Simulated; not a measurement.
Method: DFT PBE, scalar-relativistic, plane waves, PAW. All cells share a 420 eV cutoff and Γ-centred k meshes spaced at most about 0.3 Å⁻¹ (about 0.25 or finer for metals, 2π included). No spin polarisation.

These are static total energies at zero pressure.

Task: Which of these relaxed structures of Zn₃CdS₄ is the lowest in energy?
A.

```
Zn Cd S
1.0
     3.91748    0.00000    0.00000
     0.00000    7.87645    0.00000
     0.00000    0.00000    5.57360
Zn Cd S
3 1 4
Cartesian
  1.9587 2.0442 2.7841
  0.0000 3.9382 5.5679
  1.9587 5.8322 2.7841
  0.0000 0.0000 5.5628
  1.9587 0.0000 1.5965
  0.0000 2.0877 4.1135
  1.9587 3.9382 1.3454
  0.0000 5.7887 4.1135
```

B.

```
Zn Cd S
1.0
    -3.30036    3.30036    3.30036
     3.30036   -3.30036    3.30036
     3.30036    3.30036   -3.30036
Zn Cd S
3 1 4
Cartesian
  3.3004 0.0000 0.0000
  0.0000 3.3004 0.0000
  0.0000 0.0000 3.3004
  0.0000 0.0000 0.0000
  1.4151 1.4151 1.4151
  -1.8853 1.8853 1.8853
  1.8853 1.8853 -1.8853
  1.8853 -1.8853 1.8853
```

Result: A. The other, B, lies 0.72 eV/atom higher. Forms: A Pmm2; B I-43m. Counting S atoms around Cd and Zn (those within 1.25 times the shortest such distance or 1.15 times the sum of covalent radii, 1.27 where that leaves under three; a plus sign parts nearer from farther groups; the shortest distance is added where it exceeds 1.18 times the sum of covalent radii): A has Zn 4, Cd 4; B has Zn 4+4 from 2.7 Å, Cd 4. Both come from invented guesses. Shaken at random and relaxed again, A came back.

Cells without such a test can be saddle points. Some candidate types were left out of the draw beforehand, so a known form may be missing.
